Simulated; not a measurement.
This is a single-point calculation with the program on AlInAs2, ordered on the zincblende lattice with 4 atoms a cell; the level of theory is PBE. The cell was relaxed with r2SCAN and then strained (uniaxial -4.68 % along z, other directions held), with the atoms relaxed again with r2SCAN; k points keep the names of the unstrained zone.

```yaml
crystal:
  lattice:
    - [4.1607941859, 0.0, 0.0]
    - [0.0, 4.1607941859, 0.0]
    - [0.0, 0.0, 5.6137156757]
  atoms:
    - { symbol: Al, position: [0.0, 0.0, 0.0] }
    - { symbol: As, position: [0.0, 0.5, 0.2268503043] }
    - { symbol: In, position: [0.5, 0.5, 0.5] }
    - { symbol: As, position: [0.5, 0.0, 0.7731496957] }
kpoints:
  mp_grid: { grid: [6, 6, 4] }
  band_path:
    path:
      - [0.0, 0.0, 0.0]
      - [0.0, 0.5, 0.0]
      - [0.5, 0.5, 0.0]
      - [0.0, 0.0, 0.5]
      - [0.0, 0.5, 0.5]
      - [0.5, 0.5, 0.5]
    npoints: 1
hamiltonian:
  xc: pbe
scf:
  occupations: { method: fermi_dirac, width: 0.02 }
  n_extra_bands: 5
output:
  forces: true
  stress: true
  eigenvalues: true
```

The output follows, shortened, with numbered blanks.
```
Functional definition: PBE
Crystal: 4 atoms, lattice volume = 97.186 Å³
Basis set: ecut = 420 eV, 1883 PW (Γ)
[1]
[2]
preconditioner: auto → Resta (q_TF=auto, 2.409 Å⁻¹)  ε∞=3.4  [insulator: Δε(μ)=1.027 eV  σ=0.020 eV  ℏωp=19.2 eV]
SCF converged after 7 iterations
Free energy (F): -15848.870312 eV
Fermi energy:    8.122598 eV
--- Per-component energies (eV) ---
  E_band       = -562.936597
  E_kinetic    = 475.756655
  E_local      = -5402.776275
  E_nonlocal   = -963.164672
  E_hartree    = 2730.242710
  E_xc         = -414.568263
  E_vxc        = -288.346477
  E_paw        = -8293.933302
  E_vpaw       = 155.110164
  E_ewald      = -3980.427205
--- Forces (eV/Å), atoms counted from 1 ---
[3]
--- Stress (GPa, compression-positive) ---
[4]
```

Q: Fill in the blanks. They hold the forces, the stress, the symmetry found, the band count.

A:
```
[1]
Bands: 28, of which v1, the nominal top of the filled ones, is band 23 counted from 1 (22 counted from 0)
[2]
Symmetry: 8 space group operations
Space group: P-4m2 (ITA 115)
[3]
  atom   1  Al      0.00000      0.00000      0.00000
  atom   2  As      0.00000      0.00000    -0.05641
  atom   3  In      0.00000      0.00000      0.00000
  atom   4  As      0.00000      0.00000      0.05641
[4]
        4.804861       0.000000       0.000000
        0.000000       4.804861       0.000000
        0.000000       0.000000       6.413742
  P = ⅓ Tr σ = 5.3412 GPa (53.412 kbar)
```

Spin-unpolarised throughout. Whether this structure exists isn't addressed.

No spin-orbit coupling is included; it can move band edges with weight on the heavy atoms by tenths of an eV.

Timing: the PBE single point behind this (4 atoms in its input) took 3.2 s on 4 threads (processor not recorded). The program was a development build.
